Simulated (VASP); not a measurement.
The system is Ti2BN.

```xyz
4
Lattice="2.7901 0.0000 0.0000 0.0000 2.7901 0.0000 0.0000 0.0000 6.0763" Properties=species:S:1:pos:R:3 pbc="T T T"
Ti    1.3950    1.3950    1.3142
Ti    1.3950    1.3950    4.7621
B     0.0000    0.0000    3.0381
N     0.0000    0.0000    0.0000
```

The cell was built by a generator and needn't be a form met in nature.

```yaml
Program: VASP 6.6.1
Task: relaxation of cell and atoms
Functional: PBE
Potentials_or_basis: VASP PAW PBE potentials, release 64 (Ti_sv, B, N)
Cutoff: 520 eV
k_mesh: 6 × 6 × 3
Occupations: gaussian, width 0.15 eV
Spin: no spin polarisation
```

At the start: pressure -24.3 GPa; volume 11.83 Å³/atom.

**Question.** Where does the relaxation end?

**Answer.** Over 7 steps the energy falls by 177.5 meV/atom and the volume is 10.01 Å³/atom (-15.4 %); space group P4/mmm (No. 123, to 0.05 Å).

The path:
| step | energy change (eV) | largest force (eV/Å) | pressure (GPa) | volume (Å³) |
| --- | --- | --- | --- | --- |
| 1 | 0.0000 | 0.6754 | -24.33 | 47.30 |
| 2 | -0.3583 | 0.5098 | 28.65 | 36.01 |
| 3 | -0.6926 | 0.6201 | 1.17 | 40.10 |
| 4 | -0.7055 | 0.1642 | -0.76 | 40.24 |
| 5 | -0.7088 | 0.0711 | -0.63 | 40.20 |
| 6 | -0.7088 | 0.0774 | -0.53 | 40.19 |
| 7 | -0.7101 | 0.0308 | -0.11 | 40.04 |

Final structure:
```
CELL_PARAMETERS angstrom
2.60938 0.00000 0.00000
0.00000 2.60938 0.00000
0.00000 0.00000 5.88037
ATOMIC_POSITIONS crystal
Ti 0.50000 0.50000 0.22374
Ti 0.50000 0.50000 0.77626
B 0.00000 0.00000 0.50000
N 0.00000 0.00000 0.00000
```

Caveat: the k mesh is coarse (spacing up to 0.38 Å⁻¹), so the values aren't converged; the volume moved by over 15 % at a fixed basis, so the end points are rough.

Time and hardware: the PBE cell relaxation behind this (4 atoms in its input) took 29 s (wall time) on one MPI rank of Intel Xeon 6975P-C (Granite Rapids). Launch command: `mpirun -np 1 vasp_std > vasp.out`. The host was shared with other jobs.
